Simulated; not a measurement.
# CsI (rocksalt) under strain

CsI (rocksalt), relaxed with r2SCAN. Space group Fm-3m (No. 225), cubic; a = 7.786 Å in the conventional setting, 59.01 Å³ an atom. Cs has 6 I at 3.89 Å; I has 6 Cs at 3.89 Å.

The axes x, y and z are those of this cell:
```
Cs I
1.0
     0.00000    3.89321    3.89321
     3.89321    0.00000    3.89321
     3.89321    3.89321    0.00000
Cs I
1 1
Direct
  0.00000 0.00000 0.00000
  0.50000 0.50000 0.50000
```

Unstrained: PBE gives a direct gap of 3.925 eV at Γ. With r2SCAN the gap is 4.477 eV and direct, at Γ. With HSE06 the gap is 4.886 eV and direct, at Γ. Meshes: PBE 6×6×6, r2SCAN 6×6×6, HSE06 4×4×4. Strains are changes of length per length. After each strain the atoms were relaxed again with r2SCAN within the symmetry that the strain leaves, so tilts or polar shifts that break it weren't tested; points keep the names that they have in the unstrained zone. These are computed values for a spin-unpolarised cell that may be hypothetical; none is a measurement.

Changes of the least gap in eV (an overlap counts as a negative gap):

| strain | volume change (%) | space group | PBE | r2SCAN | HSE06 | energy rise, r2SCAN (meV/atom) |
| --- | --- | --- | --- | --- | --- | --- |
| uniaxial -0.32 % along [111] | -0.3 | R-3m | +0.004 | +0.005 | +0.005 | 0.0 |
| uniaxial +4.12 % along x | +4.1 | I4/mmm | -0.100 | -0.104 | -0.106 | 6.1 |
| epitaxial -5.31 % in the plane normal to [111], free normal strain +6.54 % | -4.5 | R-3m | -0.042 | -0.048 | -0.038 | 11.1 |

Uniaxial -0.32 % along [111], other directions held. HSE06: the gap goes from 4.886 to 4.891 eV (+0.005 eV). Stress change with r2SCAN, compression positive: xx +0.03, yy +0.03, zz +0.03 GPa.

Uniaxial +4.12 % along x, other directions held. HSE06: the gap goes from 4.886 to 4.780 eV (-0.106 eV); with r2SCAN the top three valence levels at Γ, degenerate before, become 2+1 from the top over 39 meV. Stress change with r2SCAN, compression positive: xx -0.73, yy -0.09, zz -0.09 GPa.

Epitaxial -5.31 % in the plane normal to [111], free normal strain +6.54 %. HSE06: the gap goes from 4.886 to 4.848 eV (-0.038 eV); with r2SCAN the top three valence levels at Γ, degenerate before, become 2+1 from the top over 170 meV. Stress change with r2SCAN, compression positive: xx +0.39, yy +0.39, zz +0.39, xy -0.19, xz -0.19, yz -0.19 GPa.

No spin-orbit coupling is included; it can move band edges with weight on the heavy atoms by tenths of an eV.

The meshes of the hybrids are coarse, so their gaps aren't converged to the digits shown.

The splittings at Γ are without spin-orbit coupling, which regroups them where it is of like size or larger.

Run times: 15 timed runs behind this (inputs of 2 atoms) needed 2.4 to 90 s of wall time each (median 7 s), on 2 to 4 threads (processor not recorded). Among them: PBE band structure, 2.4 s on 2 threads; PBE relaxation, 3 s on 2 threads; PBE single point (3 runs), 3.1 to 3.5 s each on 4 threads; r2SCAN single point (4 runs), 4 to 7.6 s each on 2 to 4 threads; r2SCAN relaxation, 11 s on 2 threads; HSE06 single point (4 runs), 52 to 90 s each on 2 to 4 threads. Launch command of the longest: `dft run input.yaml --threads 4 --pin off --max-ram 3686MiB --backend cpu --events-out ev --progress --plain --runs-dir out`. This isn't a like-for-like benchmark. The program was a development build.
